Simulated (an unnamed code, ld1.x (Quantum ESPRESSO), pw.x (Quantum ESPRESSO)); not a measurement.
## gold: does the PAW potential hold in the solid?

gold (Au), PAW, made with ld1.x (Quantum ESPRESSO) 7.5 (PBE, scalar-relativistic). Core [Xe] 4f14, reference 5d10 6s1 6p0. Waves: 6s (bound): rcut 1.95, rcutus 2.05 bohr; 6s channel at -0.05 Ry: rcut 1.95, rcutus 2.05 bohr; 6p (bound, empty): rcut 3.50, rcutus 3.95 bohr; 6p channel at 4.35 Ry: rcut 3.50, rcutus 3.95 bohr; 5d (bound): rcut 2.15, rcutus 2.35 bohr; 5d channel at 1.75 Ry: rcut 2.15, rcutus 2.35 bohr. Local part: all-electron potential smoothed inside 3.30 bohr (lloc = -1). Core correction: a·sin(br)/r model core inside 1.00 bohr. Augmentation charge: PSQ, radius 1.80 bohr.

Atomic tests: cutoffs needed: 18 Ry and 35 Ry (the cutoffs (Ry, on a coarse ladder) from which the occupation-weighted sum of valence levels, in a spherical-Bessel basis at the reference potential, stays within 10 and 1 mRy of its value at 400 Ry); ghost test: no extra level below or beside the all-electron valence levels (s, p, d, f tested) (spherical-Bessel basis up to 400 Ry, 20 bohr box); configuration tests: test run stopped at test 1 of 7 (negative rho).

Crystal test: bcc Au in pw.x 7.5, no spin, 14³ k-points, Fermi–Dirac smearing 0.01 Ry, cutoffs 45/360 Ry. The reference is all-electron LAPW (unnamed code) with the same functional, mesh and smearing; V0 and B0 come from Birch–Murnaghan fits to the pressures at five volumes. Errors are pseudo minus all-electron; Δ is the rms difference of the E(V) curves that follow from these fits, minima aligned, over ±6 % about the mean V0. Mesh and smearing are coarse, so the numbers serve the comparison and aren't converged zero-temperature values; the lattice is a test structure that the element need not adopt.

```csv
V (Å³/atom),P all-electron (GPa),P pseudo (GPa)
17.106,8.24,10.57
17.556,3.80,5.27
18.006,0.07,0.89
18.456,-3.07,-2.80
18.906,-5.69,-5.84
```

All-electron: a0 = 3.303 Å (V0 = 18.01 Å³/atom), B0 = 136.2 GPa.

Pseudopotential: mean pressure error (GPa): +0.95; a0 (Å): 3.308; a0 error (%): +0.17; B0 error (%): +13.8; Δ (meV/atom): 3.9. The largest radius (3.95 bohr) exceeds half the bond length (2.70 bohr), so the spheres overlap, which is one possible source of error among others. This is a poor potential for the solid. Atomic configuration tests: test run stopped at test 1 of 7 (negative rho).

Task: At the middle volume, how do free energy and pressure move when the wave cutoff is lowered (ecutrho held at 360 Ry)?

Result:

```json
{"cutoff (Ry)": "20", "shift of F (meV/atom)": "+265.5", "shift of P (GPa)": "+0.10"}
{"cutoff (Ry)": "27", "shift of F (meV/atom)": "+44.0", "shift of P (GPa)": "-1.40"}
{"cutoff (Ry)": "36", "shift of F (meV/atom)": "+6.2", "shift of P (GPa)": "+0.34"}
```

The run at the middle volume (104 k-points, 13 iterations) took about 19 s on one core of a shared host (Neoverse-V2, 96 threads, 742 GiB, load 52).
